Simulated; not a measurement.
**What a trial cell of ScMo₃ relaxes into**

These are results of an electronic-structure code, DFT PBE, scalar-relativistic, plane waves, PAW, not measurements. Cutoff 420 eV, Γ-centred k mesh, Gaussian smearing, no spin polarisation in the final step.

ScMo₃ was placed on the Na3As structure type (P6_3/mmc, No. 194), with Sc in place of As, Mo in place of Na, at a guessed volume.

```xyz
8
Lattice="4.5965 0.0000 0.0000 -2.2982 3.9807 0.0000 0.0000 0.0000 8.0302" Properties=species:S:1:pos:R:3 pbc="T T T"
Sc    0.0000    2.6538    2.0075
Sc    2.2982    1.3269    6.0226
Mo    0.0000    0.0000    2.0075
Mo    0.0000    0.0000    6.0226
Mo    0.0000    2.6538    4.6840
Mo    2.2982    1.3269    0.6689
Mo    0.0000    2.6538    7.3613
Mo    2.2982    1.3269    3.3462
```

Steps on the 6×6×2 mesh (8 atoms). 6 of 6 steps are shown, and the free energy counts from the last. Trial steps that were taken back and renewals of the plane-wave basis can be among the rows.

```csv
step,ΔF (meV/atom),V (Å³/atom),P (GPa),largest force component (eV/Å)
1,47.1,18.37,-5.63,0.285
2,14.9,17.19,4.63,0.293
3,3.2,17.63,0.98,0.315
4,0.5,17.74,0.74,0.095
5,-0.1,17.86,0.05,0.015
6,0.0,17.86,0.06,0.014
```

A final relaxation ran on a 12×12×6 mesh. The relaxed crystal, P6_3/mmc (No. 194):

```cif
data_structure
_symmetry_space_group_name_H-M 'P6_3/mmc'
_symmetry_Int_Tables_number 194
_cell_length_a 4.6494
_cell_length_b 4.6494
_cell_length_c 7.6270
_cell_angle_alpha 90.000
_cell_angle_beta 90.000
_cell_angle_gamma 120.000
_cell_volume 142.78
loop_
_atom_site_label
_atom_site_type_symbol
_atom_site_symmetry_multiplicity
_atom_site_Wyckoff_symbol
_atom_site_fract_x
_atom_site_fract_y
_atom_site_fract_z
_atom_site_occupancy
Sc1 Sc 2 c 0.33333 0.66667 0.25000 1
Mo1 Mo 2 b 0.00000 0.00000 0.25000 1
Mo2 Mo 4 f 0.33333 0.66667 0.59206 1
```

```yaml
Volume_per_atom: 17.85 Å³
Density: 7.74 g/cm³
Energy_over_the_elements: 0.77 eV/atom
Gap_on_the_12×12×6_mesh: 0 eV (a metal)
```

Energies over the elements count from the elements' standard structures at the same level, with no empirical corrections.

The final run used a 12×12×6 mesh on its 8-atom cell and 0.10 eV smearing. The k mesh leaves about 4 meV/atom of noise in metals.

A structure relaxed within its symmetry needn't be a true minimum.

Cost: 3 runs of about 7.3 core-minutes in all, on Arm Neoverse V1 (shared hosts).